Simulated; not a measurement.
The cell is a free-standing honeycomb monolayer of GaAs; cell and atoms were relaxed with r2SCAN. The sheet's in-plane cell has a = 3.994 Å, b = 3.994 Å (γ = 120.0°), and its outermost atoms lie 0.52 Å apart along the normal. Ga has 3 As at 2.36 Å; As has 3 Ga at 2.36 Å.

```
Ga As
1.0
     3.99393    0.00000    0.00000
    -1.99697    3.45885    0.00000
     0.00000    0.00000   24.60000
Ga As
1 1
Cartesian
  0.0000 2.3059 7.9420
  1.9970 1.1529 8.4580
```
Periodic in the plane only; c spans the vacuum.

The questions ask for values computed with an electronic-structure code on this geometry. All values are calculated for a non-magnetic cell, which may be hypothetical.

Given (12×12×1 mesh): The PBE gap is indirect, 1.20 eV (K to Γ), below the direct gap of 1.41 eV at Γ.

Task: How does the gap change from PBE to LDA (12×12×1)?

Result: The LDA gap is indirect, 1.01 eV (K to Γ), below the direct gap of 1.24 eV at Γ. The gap differs by -0.19 eV from PBE's.

Task: What does r2SCAN give for the gap (12×12×1 mesh)?

Result: The r2SCAN gap is indirect, 1.67 eV (K to Γ), below the direct gap of 1.88 eV at Γ. The gap differs by +0.47 eV from PBE's.

Task: What does r2SCANh give for the gap (6×6×1 mesh)?

Result: With r2SCANh the valence top lies at K and the conduction bottom at Γ, 2.18 eV higher; the smallest vertical gap, at Γ, is 2.40 eV. The gap differs by +0.98 eV from PBE's.

Task: Estimate the gap with HSE06 on 6×6×1.

Result: HSE06 gives an indirect gap of 2.06 eV, from K to Γ; the least direct gap is 2.32 eV at Γ. The gap differs by +0.86 eV from PBE's.

Task: Order these levels by the gap that they give, smallest first.
A. r2SCAN
B. PBE0
C. LDA
D. LC-ωPBE
E. r2SCANh
F. HSE06
G. PBE

Result: C (1.01 eV), G (1.20 eV), A (1.67 eV), F (2.06 eV), E (2.18 eV), B (2.70 eV), D (6.65 eV).

Task: What do these levels agree on?

Result: r2SCAN covers 55 % of the step from PBE to HSE06. Among these functionals the gap stays indirect.

The meshes of the hybrids are coarse, so their gaps aren't converged to the digits shown.

Timing: 11 timed runs behind this (inputs of 2 atoms) took 5.3 to 48 s of wall time each (median 22 s), on 2 threads of AMD EPYC 7R13 (Zen 3), plus one NVIDIA H100 GPU for 8 of the runs. For example: LDA single point, 5.3 s on 2 threads; r2SCAN relaxation, 12 s on one NVIDIA H100 GPU, with 2 threads; r2SCAN single point, 16 s on 2 threads; LC-wPBE single point, 34 s on one NVIDIA H100 GPU, with 2 threads; r2SCANh single point, 37 s on one NVIDIA H100 GPU, with 2 threads; PBE0 single point, 48 s on one NVIDIA H100 GPU, with 2 threads. Each time covers all that its run computed. The hosts were shared with other jobs. The program was a development build.
